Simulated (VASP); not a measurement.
# Ag (P-1) in VASP: single point with revPBE

Aim: the single point of Ag with revPBE.

All numbers are computed with VASP 6.6.1; they aren't measurements. Logs are shortened: lines on timing, memory, paths and dates and some standing lists are left out, and cuts for length are marked.

## Step 1: Starting point

The typed cell holds 2 atoms: a = 5.089 Å, b = 2.775 Å, c = 2.608 Å, α = 71.24°, β = 77.03°, γ = 100.80°.

The cell was built by a generator and needn't be a form met in nature.

## Step 2: Single point, revPBE

INCAR

```
SYSTEM = Ag
PREC     = Accurate       ! precision mode
ENCUT    = 520            ! plane-wave cutoff, eV
EDIFF    = 1E-6           ! SCF threshold, eV
ISMEAR   = -1             ! smearing method
SIGMA    = 0.0442         ! smearing width, eV
LREAL    = .False.        ! projectors in reciprocal space
LASPH    = .True.         ! aspherical terms in the spheres
NELM     = 100            ! most SCF steps
ALGO     = Normal         ! electronic algorithm
ISIF     = 2              ! what is computed and relaxed
LWAVE    = .False.        ! write WAVECAR
LCHARG   = .False.        ! write CHGCAR
GGA      = RE             ! functional
NBANDS   = 18             ! bands
```

KPOINTS

```
Automatic mesh
0
Gamma
  4 7 8
  0 0 0.5
```

POSCAR

```
Ag
1.0
    4.6238442600      0.7258005700      1.9981640000
   -1.6074904100      0.9655647500      2.0448806400
    0.0541641500     -1.6952144300      1.9812126200
Ag
2
Direct
    0.9609020000      0.9127410000      0.0712950000
    0.5232910000      0.5194450000      0.9929960000
```

Potentials or basis: VASP PAW PBE potentials, release 64 (Ag).

Run with:

```
$ cat potpaw_PBE.64/Ag/POTCAR > POTCAR
$ mpirun -np 1 vasp_std > vasp.out
```

OUTCAR:

```text
SYSTEM = Ag
   PREC = Accurate
   ENCUT = 520
   EDIFF = 1E-6
   ISMEAR = -1
   LREAL = .False.
   LASPH = .True.
   NELM = 100
   ISIF = 2
   GGA = RE

 ion  position               nearest neighbor table
   1  0.961  0.913  0.071-   2 2.37   2 2.63   2 2.96   2 3.04   2 3.24   2 3.24
   2  0.523  0.519  0.993-   1 2.37   1 2.63   1 2.96   1 3.04   1 3.24   1 3.24

  LATTYP: Found a triclinic cell.
 ALAT       =     5.0891435015
 B/A-ratio  =     1.3091499798
 C/A-ratio  =     1.7213157824
 COS(alpha) =     0.0101821876
 COS(beta)  =     0.6552364170
 COS(gamma) =     0.7540368658

  Lattice vectors:

 A1 = (  -4.6238442600,  -0.7258005700,  -1.9981640000)
 A2 = (  -6.1771705200,  -1.4554502500,   2.0279292600)
 A3 = (  -3.1246821500,   1.6990635400,  -8.0054698800)

Analysis of symmetry for initial positions (statically):
=====================================================================
 Subroutine PRICEL returns:
 Original cell was already a primitive cell.

 Routine SETGRP: Setting up the symmetry group for a
 triclinic supercell.

 Subroutine GETGRP returns: Found  2 space group operations
 (whereof  1 operations were pure point group operations)
 out of a pool of  2 trial point group operations.

The static configuration has the point symmetry C_1 .
 The point group associated with its full space group is S_2 .

Analysis of symmetry for dynamics (positions and initial velocities):
=====================================================================
 Subroutine PRICEL returns:
 Original cell was already a primitive cell.

 Routine SETGRP: Setting up the symmetry group for a
 triclinic supercell.

 Subroutine GETGRP returns: Found  2 space group operations
 (whereof  1 operations were pure point group operations)
 out of a pool of  2 trial point group operations.

The dynamic configuration has the point symmetry C_1 .
 The point group associated with its full space group is S_2 .

 Subroutine INISYM returns: Found  2 space group operations
 (whereof  1 operations are pure point group operations),
 and found     1 'primitive' translations

----------------------------------------------------------------------------------------

                                     Primitive cell

  volume of cell :      32.6065

  direct lattice vectors                    reciprocal lattice vectors
     4.623844260  0.725800570  1.998164000     0.164982690  0.101070164  0.081969725
    -1.607490410  0.965564750  2.044880640    -0.147985485  0.277631851  0.241600030
     0.054164150 -1.695214430  1.981212620    -0.013653162 -0.388488723  0.172706261

  length of vectors
     5.089143502  2.774504917  2.608043168     0.210127347  0.396673320  0.425367311

  position of ions in fractional coordinates (direct lattice)
     0.960902000  0.912741000  0.071295000
     0.523291000  0.519445000  0.992996000

  ion indices of the primitive-cell ions
   primitive index   ion index
                 1           1
                 2           2

----------------------------------------------------------------------------------------

 KPOINTS: Automatic mesh

Automatic generation of k-mesh.
 Grid dimensions read from file:
 generate k-points for:    4    7    8

 Generating k-lattice:

  Cartesian coordinates                     Fractional coordinates (reciprocal lattice)
     0.041245672  0.025267541  0.020492431     0.250000000  0.000000000  0.000000000
    -0.021140784  0.039661693  0.034514290     0.000000000  0.142857143  0.000000000
    -0.001706645 -0.048561090  0.021588283    -0.000000000  0.000000000  0.125000000

  Length of vectors
     0.052531837  0.056667617  0.053170914

  Shift w.r.t. Gamma in fractional coordinates (k-lattice)
     0.000000000  0.000000000  0.500000000

 Subroutine IBZKPT returns following result:
 ===========================================

 Found    112 irreducible k-points:

 Following reciprocal coordinates:
            Coordinates               Weight
 -0.000000 -0.000000  0.062500      2.000000
  0.250000 -0.000000  0.062500      2.000000
  0.500000 -0.000000  0.062500      2.000000
 -0.250000 -0.000000  0.062500      2.000000
 -0.000000  0.142857  0.062500      2.000000
  0.250000  0.142857  0.062500      2.000000
[... 16 lines left out ...]
  0.500000 -0.285714  0.062500      2.000000
 -0.250000 -0.285714  0.062500      2.000000
 [... further k-points ...]
   k-points           NKPTS =    112   k-points in BZ     NKDIM =    112   number of bands    NBANDS=     18
   number of dos      NEDOS =    301   number of ions     NIONS =      2
   total plane-waves  NPLWV =  19200
   dimension x,y,z NGX =    40 NGY =   24 NGZ =   20
   dimension x,y,z NGXF=    80 NGYF=   48 NGZF=   40
   ions per type =               2
   NGX,Y,Z   is equivalent  to a cutoff of  13.07, 14.38, 12.75 a.u.
   NGXF,Y,Z  is equivalent  to a cutoff of  26.13, 28.76, 25.50 a.u.
 SYSTEM =  Ag
   PREC   = accura    normal or accurate (medium, high low for compatibility)
   ISTART =      0    job   : 0-new  1-cont  2-samecut
   ICHARG =      2    charge: 1-file 2-atom 10-const
   ISPIN  =      1    spin polarized calculation?
   LNONCOLLINEAR =      F non collinear calculations
   LSORBIT =      F    spin-orbit coupling
   LASPH  =      T    aspherical Exc in radial PAW
   ENCUT  =  520.0 eV  38.22 Ry    6.18 a.u.   9.46  5.16  4.85*2*pi/ulx,y,z
   NELM   =    100;   NELMIN=  2; NELMDL= -5     # of ELM steps
   EDIFF  = 0.1E-05   stopping-criterion for ELM
   LREAL  =      F    real-space projection
   EDIFFG = 0.1E-04   stopping-criterion for IOM
   NSW    =      0    number of steps for IOM
   IBRION =     -1    ionic relax: 0-MD 1-quasi-New 2-CG
   NFREE  =      0    steps in history (QN), initial steepest desc. (CG)
   ISIF   =      2    stress and relaxation
   ISYM   =      2    0-nonsym 1-usesym 2-fastsym
   POTIM  = 0.5000    time-step for ionic-motion
   TEBEG  =    0.0;   TEEND  =   0.0 temperature during run
   PSTRESS=    0.0 pullay stress
   NELECT =      22.0000    total number of electrons
   NUPDOWN=      -1.0000    fix difference up-down
   EMIN   =  10.00;   EMAX   =-10.00  energy-range for DOS
   EFERMI =   0.00;   METHOD = LEGACY
   ISMEAR =    -1;   SIGMA  =   0.04  broadening in eV -4-tet -1-fermi 0-gaus
   EFERMI_NEDOS =   21; number of points for ismear=-14 and -15
   IALGO  =     38    algorithm
   IMIX   =      4    mixing-type and parameters
     AMIX     =   0.40;   BMIX     =  1.00
     AMIX_MAG =   1.60;   BMIX_MAG =  1.00
  volume/ion in A,a.u.               =      16.30       110.02
  Fermi-wavevector in a.u.,A,eV,Ry     =   1.435868  2.713397 28.051365  2.061717
  Thomas-Fermi vector in A             =   2.555119
   LORBIT       =      0    0 simple, 1 ext, 2 COOP (PROOUT), +10 PAW based schemes
   GGA     = RE    functional components
   LHFCALC =     F    Hartree Fock is set to
   AEXX    =    0.0000 exact exchange contribution
   IVDW    =     0    specifies the selected vdW correction
   LEPSILON=     F    determine dielectric tensor
   LRPA    =     F    only Hartree local field effects (RPA)
 non-spin polarized calculation
  energy-cutoff  :      520.00
  volume of cell :       32.61
 maximum number of plane-waves:       891
 NGX is ok and might be reduce to    40
   NGX = 19   NGY = 11   NGZ =  9

 number of electron      22.0000001 magnetization

 Free energy of the ion-electron system (eV)
  ---------------------------------------------------
  ext. energy  EPLUGINS =         0.00000000
  ---------------------------------------------------
  free energy    TOTEN  =        -3.47473983 eV

  energy without entropy =       -3.47194739  energy(sigma->0) =       -3.47334361

 E-fermi :   9.2554     XC(G=0): -12.3115

 val. band max:        9.2480570805   @ k =  -0.2500  -0.1429   0.3125
 cond. band min:       9.2927768989   @ k =  -0.2500  -0.2857   0.1875
 fundamental gap:      0.0447198184
 Fermi energy:         9.2553907293

 k-point     1 :      -0.0000   -0.0000    0.0625
  band No.  band energies     occupation
      1       1.1813      2.00000
      2       2.1793      2.00000
      3       3.0553      2.00000
      4       3.2413      2.00000
      5       3.4060      2.00000
      6       4.9328      2.00000
[... 10 lines left out ...]
     17      26.7346      0.00000
     18      28.3776      0.00000

 k-point     2 :       0.2500   -0.0000    0.0625
  band No.  band energies     occupation
      1       1.4848      2.00000
      2       2.1958      2.00000
      3       3.0577      2.00000
      4       3.3125      2.00000
      5       3.6173      2.00000
      6       4.7357      2.00000
[... 10 lines left out ...]
     17      26.3974      0.00000
     18      28.2956      0.00000

 k-point     3 :       0.5000   -0.0000    0.0625
  band No.  band energies     occupation
      1       2.2115      2.00000
      2       2.2475      2.00000
      3       3.1149      2.00000
      4       3.3579      2.00000
      5       3.9747      2.00000
      6       4.3149      2.00000
[... 10 lines left out ...]
     17      27.2959      0.00000
     18      29.2801      0.00000

 k-point     4 :      -0.2500   -0.0000    0.0625
  band No.  band energies     occupation
      1       1.7232      2.00000
      2       2.2668      2.00000
      3       3.0527      2.00000
      4       3.2839      2.00000
      5       3.5023      2.00000
      6       4.9023      2.00000
[... 10 lines left out ...]
     17      26.7660      0.00000
     18      27.4901      0.00000

 k-point     5 :      -0.0000    0.1429    0.0625
  band No.  band energies     occupation
      1       1.4964      2.00000
      2       2.2609      2.00000
      3       3.1971      2.00000
      4       3.4574      2.00000
      5       3.5815      2.00000
      6       4.7928      2.00000
[... 10 lines left out ...]
     17      27.1908      0.00000
     18      29.4598      0.00000

 k-point     6 :       0.2500    0.1429    0.0625
  band No.  band energies     occupation
      1       2.0151      2.00000
      2       2.3354      2.00000
      3       3.2275      2.00000
      4       3.5577      2.00000
      5       3.8580      2.00000
      6       4.5391      2.00000
[... 10 lines left out ...]
     17      26.7847      0.00000
     18      28.6538      0.00000

 k-point     7 :       0.5000    0.1429    0.0625
  band No.  band energies     occupation
      1       2.3410      2.00000
      2       2.4575      2.00000
      3       3.1993      2.00000
      4       3.5917      2.00000
      5       3.8354      2.00000
      6       4.1426      2.00000
[... 10 lines left out ...]
     17      27.2403      0.00000
     18      27.8681      0.00000

 k-point     8 :      -0.2500    0.1429    0.0625
  band No.  band energies     occupation
      1       1.7478      2.00000
      2       2.2883      2.00000
      3       3.1603      2.00000
      4       3.4590      2.00000
      5       3.5765      2.00000
      6       4.6278      2.00000
[... 10 lines left out ...]
     17      27.4468      0.00000
     18      28.3803      0.00000
[... 229 lines left out ...]
     17      24.0732      0.00000
     18      26.5346      0.00000

 k-point    20 :      -0.2500   -0.4286    0.0625
  band No.  band energies     occupation
      1       2.1718      2.00000
      2       2.4297      2.00000
      3       2.6568      2.00000
      4       3.6792      2.00000
      5       4.5020      2.00000
      6       4.8537      2.00000
[... 10 lines left out ...]
     17      24.7342      0.00000
     18      25.4611      0.00000

 k-point    21 :       0.0000   -0.2857    0.0625
  band No.  band energies     occupation
      1       2.3122      2.00000
      2       2.5729      2.00000
      3       3.0501      2.00000
      4       3.5749      2.00000
      5       4.1243      2.00000
      6       4.5585      2.00000
[... 10 lines left out ...]
     17      25.8812      0.00000
     18      26.6323      0.00000

 k-point    22 :       0.2500   -0.2857    0.0625
  band No.  band energies     occupation
      1       2.1901      2.00000
      2       2.2344      2.00000
      3       2.8643      2.00000
      4       3.4358      2.00000
      5       4.4878      2.00000
      6       4.8891      2.00000
[... 10 lines left out ...]
     17      26.0816      0.00000
     18      28.2366      0.00000

 k-point    23 :       0.5000   -0.2857    0.0625
  band No.  band energies     occupation
      1       2.1838      2.00000
      2       2.3491      2.00000
      3       2.8161      2.00000
      4       3.5729      2.00000
      5       4.5830      2.00000
      6       4.7979      2.00000
[... 10 lines left out ...]
     17      24.9392      0.00000
     18      26.2143      0.00000

 k-point    24 :      -0.2500   -0.2857    0.0625
  band No.  band energies     occupation
      1       2.2874      2.00000
      2       2.6697      2.00000
      3       3.0202      2.00000
      4       3.8428      2.00000
      5       4.1622      2.00000
      6       4.5429      2.00000
[... 10 lines left out ...]
     17      24.0607      0.00000
     18      25.2002      0.00000

 [... further k-points ...]

------------------------ aborting loop because EDIFF is reached ----------------------------------------

  FORCE on cell =-STRESS in cart. coord.  units (eV):
  Direction    XX          YY          ZZ          XY          YZ          ZX
  --------------------------------------------------------------------------------------
  -------------------------------------------------------------------------------------
  Total        3.9704283      4.8766889      9.5356548      1.9018894     -1.0332467      2.7017341
  in kB      195.0942136    239.6249738    468.5517351     93.4527915    -50.7704572    132.7546197
  external PRESSURE =     301.0903075 kB  Pullay stress =       0.0000000 kB

 VOLUME and BASIS-vectors are now :
 -----------------------------------------------------------------------------
  energy-cutoff  :      520.00
  volume of cell :       32.61
      direct lattice vectors                 reciprocal lattice vectors
     4.623844260  0.725800570  1.998164000     0.164982690  0.101070164  0.081969725
    -1.607490410  0.965564750  2.044880640    -0.147985485  0.277631851  0.241600030
     0.054164150 -1.695214430  1.981212620    -0.013653162 -0.388488723  0.172706261

 POSITION                                       TOTAL-FORCE (eV/Angst)
 -----------------------------------------------------------------------------------
      2.97970      1.45787      3.92774         2.643666      1.715803      2.489191
      1.63840     -0.80198      4.07516        -2.643666     -1.715803     -2.489191
 -----------------------------------------------------------------------------------
    total drift:                               -0.000017      0.000015      0.000011

  FREE ENERGIE OF THE ION-ELECTRON SYSTEM (eV)
  ---------------------------------------------------
  free  energy   TOTEN  =        -3.4747398345 eV

  energy  without entropy=       -3.4719473885  energy(sigma->0) =       -3.47334361
```

Run time: 40 s. Hardware: 1 thread of Intel Xeon Platinum 8488C (Sapphire Rapids), shared host; peak memory 0.18 GiB.

What came out:

| Quantity | Value |
| --- | --- |
| Free energy | -3.4747 eV |
| Pressure | 30.1 GPa |
| Largest force | 4.016 eV/Å |
| Band gap on the k mesh | none (metal or under the smearing width) |

Forces in eV/Å, atoms in the order of the input:
```
Ag   2.644  1.716  2.489
Ag  -2.644 -1.716 -2.489
```

Levels at points of the mesh, in eV from the Fermi level:
```csv
k point,band 9,band 10,band 11,band 12,band 13,band 14
"(0.00, 0.00, 0.06)",-3.64,-3.57,-3.01,-0.30,3.30,14.94
```

Caveat: the pressure on the cell as given is tens of GPa; the PAW data sets were made with another functional, which shifts forces and pressure a little.
